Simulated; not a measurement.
Theory: DFT PBE, scalar-relativistic, plane waves, PAW. All cells share a 420 eV cutoff and Γ-centred k meshes spaced about 0.3 Å⁻¹ or finer (0.25 for metals, 2π included). No spin polarisation.

These are static total energies at zero pressure.

Two forms of LaAg₄O₂ were relaxed alike.

A.

```yaml
crystal:
  lattice:
    - [1.82528, 1.05382, 11.13955]
    - [-1.82528, 1.05382, 11.13955]
    - [0.00000, -2.10765, 11.13955]
  atoms:
    - { symbol: La, position: [0.00000, 0.00000, 0.00000] }
    - { symbol: Ag, position: [0.13971, 0.13971, 0.13971] }
    - { symbol: Ag, position: [0.86029, 0.86029, 0.86029] }
    - { symbol: Ag, position: [0.41818, 0.41818, 0.41818] }
    - { symbol: Ag, position: [0.58182, 0.58182, 0.58182] }
    - { symbol: O, position: [0.29777, 0.29777, 0.29777] }
    - { symbol: O, position: [0.70223, 0.70223, 0.70223] }
```

B.

```yaml
crystal:
  lattice:
    - [3.77784, 0.00000, 0.00000]
    - [0.00000, 3.77784, 0.00000]
    - [0.00000, 0.00000, 10.14286]
  atoms:
    - { symbol: La, position: [0.50000, 0.50000, 0.50000] }
    - { symbol: Ag, position: [0.50000, 0.00000, 0.21318] }
    - { symbol: Ag, position: [0.00000, 0.50000, 0.78682] }
    - { symbol: Ag, position: [0.50000, 0.50000, 0.00000] }
    - { symbol: Ag, position: [0.00000, 0.00000, 0.00000] }
    - { symbol: O, position: [0.50000, 0.00000, 0.62845] }
    - { symbol: O, position: [0.00000, 0.50000, 0.37155] }
```

Question: Which would you expect to be lower, and how large is the difference?

Answer: A is lower, by 262 meV/atom. A has space group R-3m (No. 166), 18.4 Å³/atom and no gap on its mesh; B has space group P-4m2 (No. 115), 20.7 Å³/atom and no gap. Counting Ag or La atoms around O (for each partner element, those within 1.25 times its shortest distance or 1.15 times the sum of covalent radii, where it is the nearest in units of that sum or under 1.3; a plus sign parts groups by distance over the sum of covalent radii), A has O 3+3 and B has O 2. The denser one is the lower, and pressure would at first widen the difference. In A, La is surrounded by 6 O at 2.42 Å, 6 Ag at 3.53 Å and 6 La at 3.65 Å; around Ag on its first site lie 6 Ag at 2.77–2.79 Å; O has 3 La at 2.42 Å and 3 Ag at 2.67 Å; 1 more site not described. In B, La has 4 O at 2.29 Å, 4 Ag at 3.47 Å and 4 La at 3.78 Å; Ag on a site of symmetry 2mm has 4 Ag at 2.87 Å, 4 O at 3.12 Å, 2 La at 3.47 Å and 4 Ag at 3.78 Å; O has 2 La at 2.29 Å and 4 Ag at 3.12 Å; 2 more sites not described. Both come from trial cells of a structure search.

In R-3m, P-4m2 an odd number of electrons in the primitive cell allows no gap without spin; a larger cell or a magnetic state could open one. Trial moments fell under 0.15 μB along the way in R-3m and P-4m2; another start might hold them. Cells relaxed within their symmetry can be saddle points.

Wall time of the runs with 7 atoms in the input, where recorded: PBE single point (4 runs), 26 to 52 s each; PBE cell relaxation (2 runs), 4.5 to 8.5 min each. They ran on one thread of AMD EPYC 7R43 (Zen 3). Launch command: `dft run input.yaml --threads 1 --pin off --max-ram 2560MiB --backend cpu --events-out ev --progress --plain --runs-dir out`. The times give a sense of scale, and aren't a controlled comparison. The hosts were shared, so the times are rough. The program was a development build.
